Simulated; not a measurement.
Computed with an electronic-structure code (plane waves, PAW, 500 eV cutoff): r²SCAN, scalar-relativistic, no spin polarisation, 6×6×4 k-mesh, Gaussian smearing of 0.05 eV. The datasets are the program's generated set soft_2.

A compound XF3 has these computed properties.

```yaml
Space_group: P6_3/mmc (No. 194)
Conventional_cell: a = 4.159 Å, b = 4.159 Å, c = 7.341 Å, α = 90.00°, β = 90.00°, γ = 120.00°
Volume: 13.75 Å³/atom
Band_gap: 6.76 eV
Smallest_direct_gap: 6.84 eV
Bader_charges: X 2.41; F -0.79, -0.81 e
f_electrons_orthogonalised_atomic_orbitals: X 0.22
Formation_energy_from_the_elements_0_K_uncorrected: -4.49 eV/atom
Bulk_modulus_Birch–Murnaghan: 122 GPa
Pressure_derivative_B0′: 4.7
Shear_modulus_Hill: 35 GPa
Young's_modulus: 96 GPa
Poisson's_ratio: 0.37
Elastically_stable: yes
```

Sites: X on 2c, F on 2b, F on 4f.

**Question.** Which element is X?
A. La
B. Ba
C. Pr
D. Cs

**Answer.** A. X is La, so the compound is LaF3.

The start was a prototype's sites filled with these elements; the Crystallography Open Database holds the compound in this structure.

Kohn–Sham gaps of semilocal functionals lie under measured ones, often by a third or more. No spin–orbit coupling, a notable omission for heavy elements.

Wall time of the runs with 8 atoms in the input, where recorded: r2SCAN fixed-volume relaxation (5 runs), 9.2 to 13 s each; r2SCAN single point, 19 s; r2SCAN elastic-constant run, 1.9 min. They ran on 4 threads of Intel Xeon 6975P-C (Granite Rapids). This isn't a like-for-like benchmark. The hosts were shared with other jobs. The program was a development build.
